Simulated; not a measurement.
**Polymorphs of SmNbS3**

Level of theory: DFT PBE, scalar-relativistic, plane waves, PAW, and for the lanthanide a 4f-in-core norm-conserving potential. Settings: cutoff 690 eV, Γ-centred meshes spaced at most about 0.3 Å⁻¹, and about 0.25 Å⁻¹ or finer for metals (2π included), Gaussian smearing. Spin is collinear in cells that carry moments; the others ran without spin or lost their moments.

Energies over the elements count from the elements' standard structures at the same level, with no fitted energy shifts.

These are static total energies at zero pressure. Larger cells and other orderings weren't all tried, so the list isn't exhaustive. The reference form of S is held partly by dispersion forces, which this level lacks. The magnetic state reached may not be the lowest.

Invented guesses were relaxed alike, and ends that match in structure, energy and magnetic state were merged. ΔE counts from the first row. Coordination counts S atoms around Nb and Sm (those within 1.25 times the shortest such distance or 1.15 times the sum of covalent radii, 1.27 where that leaves under three; the shortest distance is added where it exceeds 1.18 times the sum of covalent radii). The ends were matched against large subsets of the Crystallography Open Database and the Materials Project, so a missing match doesn't prove that a structure is unreported.

```csv
#,reached from,type and space group,atoms,Å³/atom,coordination,ΔE (meV/atom),gap on mesh (eV),moments,in databases
1,CsInBr3 type (P4mm),P4mm (No. 99),5,23.2,"Sm 4, Nb 6",0,0.00,none,no match
2,PrBPd3 type (Pm-3m),"cubic perovskite, Pm-3m (No. 221)",5,21.7,"Sm 12, Nb 6",131,0.00,none,no match
3,Ca3GeN type (Pm-3m),"cubic perovskite, Pm-3m (No. 221)",5,28.8,"Sm 6, Nb 12 from 3.7 Å",1315,0.00,"opposed, unequal moments (Nb +2.8, S -0.3 μB)",no match
4,random cell,P4/mmm (No. 123),5,27.3,"Sm 10 from 3.7 Å, Nb 2",1601,0.00,"parallel, 1.3 μB",no match
```

The lowest: Space group P4mm (No. 99), tetragonal, a = 4.840 Å, c = 4.952 Å. Sm has 4 S at 2.80 Å, 4 S at 3.60 Å and 4 Nb at 3.68 Å; Nb is surrounded by 6 S at 2.42–2.50 Å and 4 Sm at 3.68 Å; S on a site of symmetry 2mm has 2 Nb at 2.42 Å and 2 Sm at 2.80 Å; S on a site of symmetry 4mm has 2 Nb at 2.45–2.50 Å. Its energy over the elements is −1.18 eV/atom. Whether it is stable depends on the other phases of the system, which aren't compared here. An observed structure of this formula, if there is one, may be missing.

```cif
data_structure
_symmetry_space_group_name_H-M 'P 1'
_symmetry_Int_Tables_number 1
_cell_length_a 4.8399
_cell_length_b 4.8399
_cell_length_c 4.9522
_cell_angle_alpha 90.000
_cell_angle_beta 90.000
_cell_angle_gamma 90.000
_cell_volume 116.00
loop_
_atom_site_label
_atom_site_type_symbol
_atom_site_fract_x
_atom_site_fract_y
_atom_site_fract_z
_atom_site_occupancy
Sm1 Sm 0.50000 0.50000 0.83654 1
Nb1 Nb 0.00000 0.00000 0.56472 1
S1 S 0.00000 0.50000 0.55024 1
S2 S 0.00000 0.00000 0.05996 1
S3 S 0.50000 0.00000 0.55024 1
```

The second: Space group Pm-3m (No. 221), cubic, a = 4.770 Å. Around Sm lie 12 S at 3.37 Å; around Nb lie 6 S at 2.39 Å; S is surrounded by 2 Nb at 2.39 Å, 4 Sm at 3.37 Å and 8 S at 3.37 Å. Counting S atoms around Nb and Sm, the first has Sm 4, Nb 6 and the second has Sm 12, Nb 6. Cells relaxed within their symmetry can be saddle points.

```
CELL_PARAMETERS angstrom
4.77015 0.00000 0.00000
0.00000 4.77015 0.00000
0.00000 0.00000 4.77015
ATOMIC_POSITIONS crystal
Sm 0.00000 0.00000 0.00000
Nb 0.50000 0.50000 0.50000
S 0.00000 0.50000 0.50000
S 0.50000 0.00000 0.50000
S 0.50000 0.50000 0.00000
```

Some structure types and database cells were kept out of the candidates from the start, so a known form may be missing.

The lanthanide is trivalent by construction, without f bands, f moments or other valences. The reference runs of the other elements, and any phases without the lanthanide, used 420 eV, which shifts energies against them by under 10 meV/atom. The lanthanide's reference is the lowest of its hcp, dhcp and fcc cells.
